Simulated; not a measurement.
# fluorite-structured EuI₂, explained

Level of theory: DFT, PBEsol, scalar-relativistic, collinear spin; plane waves to 420 eV with PAW datasets, 8×8×8 k-mesh, Gaussian smearing of 0.05 eV. The datasets are the program's generated set soft_2.

The start was a prototype's sites filled with these elements. The Crystallography Open Database lists the compound in space groups P21/c, Pnma, so this is a trial structure.

The relaxed structure (symmetry read at 0.01 Å). The structure is cubic, space group Fm-3m (No. 225). Conventional cell: a = 7.796 Å, b = 7.796 Å, c = 7.796 Å, α = 90.00°, β = 90.00°, γ = 90.00°. Eu (site symmetry m-3m) is surrounded by 8 I at 3.38 Å. I (site symmetry -43m) is surrounded by 4 Eu at 3.38 Å. (Shells end 15 % past the nearest neighbour.)

Q: Should it be a metal or an insulator?

A: Formal charges Eu²⁺, I⁻ leave Eu²⁺ with an open 4f⁷ shell. A part-filled shell gives a gap only if something splits it: here on each such atom exchange fills one spin channel and leaves the other empty, so the half-filled shell acts almost as a closed one, and the gap is 0.52 eV.

Q: What kind of gap is it?

A: It is direct, 0.52 eV. Within 0.6 eV of the edges the projected states are 99 % Eu 4f at the top of the valence band and 70 % Eu 5d at the bottom of the conduction band. The gap runs from the occupied 4f levels to the empty 5d band of the same element.

Q: What moment should the f shell carry?

A: Hund's first rule gives Eu²⁺ with 7 f electrons 7 unpaired spins, a spin moment of 7 μB; the run has 6.93 μB on Eu (atomic spheres) and 7.01 f electrons on orthogonalised orbitals. The moment is close to the ion's, so in this run the shell is localised and nearly fully polarised.

Q: What fixes the bond lengths?

A: Shannon's ionic radii give a check on the bond lengths: Eu²⁺ with 8 neighbours 1.25 Å + I⁻ 2.20 Å (six-fold value) = 3.45 Å against a computed mean of 3.38 Å. Sums and bonds agree within 3 %, so ion sizes set the bond lengths.

Q: How stiff is it, in energy terms?

A: B0·V0 = 26.1 GPa × 39.52 Å³ = 6.45 eV/atom sets the scale: near the minimum ΔE ≈ ½ B0 V0 x², with x = V/V0 − 1, and a pressure of 0.26 GPa squeezes the volume by about 1 %. At the ends of the curve: x = −4.1 % predicts 5.4 meV/atom and the run gives 5.9; x = +3.9 % predicts 4.9 meV/atom and the run gives 4.5. The curve is steeper than the parabola on the compressed side and flatter on the expanded side: the bulk modulus rises with pressure.

All results together:

```
Volume                                                : 39.48 Å³/atom
Band gap                                              : 0.52 eV
Smallest direct gap                                   : 0.52 eV (over both spins)
Magnetic state                                        : ferromagnetic (the only order tried)
Site spin moments                                     : Eu 6.93 μB
Spin moment of the cell                               : 7.00 μB
f electrons (orthogonalised atomic orbitals)          : Eu 7.01
Formation energy from the elements (0 K, uncorrected) : -1.56 eV/atom
Bulk modulus (Birch–Murnaghan)                        : 26 GPa
Pressure derivative B0′                               : 4.6
```

Semilocal functionals without a U place occupied f levels too high and empty ones too low, so gaps that touch them come out too small. These numbers lack spin–orbit coupling. The run wasn't fully tested for a lower electronic state. Site moments are of spin, integrated over atomic spheres. Only parallel moments were tried, so the real magnetic order may be another.

Time and hardware: 5 of the runs behind this (inputs of 3 atoms) needed 5.2 to 12 s of wall time each (median 6.8 s), on 4 threads (processor not recorded). The program was a development build.
